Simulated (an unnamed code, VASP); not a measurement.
Two plane-wave programs on Mg

```
CELL_PARAMETERS angstrom
4.11666 0.00000 0.00000
-2.05833 3.56513 0.00000
0.00000 0.00000 4.67048
ATOMIC_POSITIONS crystal
Mg 0.22540 0.00000 0.33333
Mg 0.00000 0.22540 0.66667
Mg 0.77460 0.77460 0.00000
```

Alike in both runs: task relaxation of cell and atoms; functional PBEsol; k mesh 6 × 6 × 4; occupations gaussian, width 0.1 eV; no spin polarisation.

|  | VASP | unnamed code |
| --- | --- | --- |
| version | VASP 6.6.1 | unnamed code |
| potentials or method | VASP PAW PBE potentials, release 64 (Mg) | scalar-relativistic, plane waves, PAW |
| plane-wave cutoff (eV) | 600 | 420 |
| valence electrons in the cell | 6 | 30 |

```tsv
	VASP	unnamed code	unnamed code less VASP
gap on the k mesh at the Fermi level, each at its own relaxed structure (eV)	none	none	-
relaxed volume (Å³/atom)	22.33	22.46	+0.120
relaxed cell length with the largest relative difference (Å)	4.999	5.009	+0.0102
energy change over the relaxation (meV/atom)	-1348	-1335	+12.9
```

A gap of «none» marks a metal or a gap that the smearing closes. The two sets of potentials don't hold the same shells in valence.

Caveats: the PAW data sets were made with another functional, which shifts forces and pressure a little (VASP).
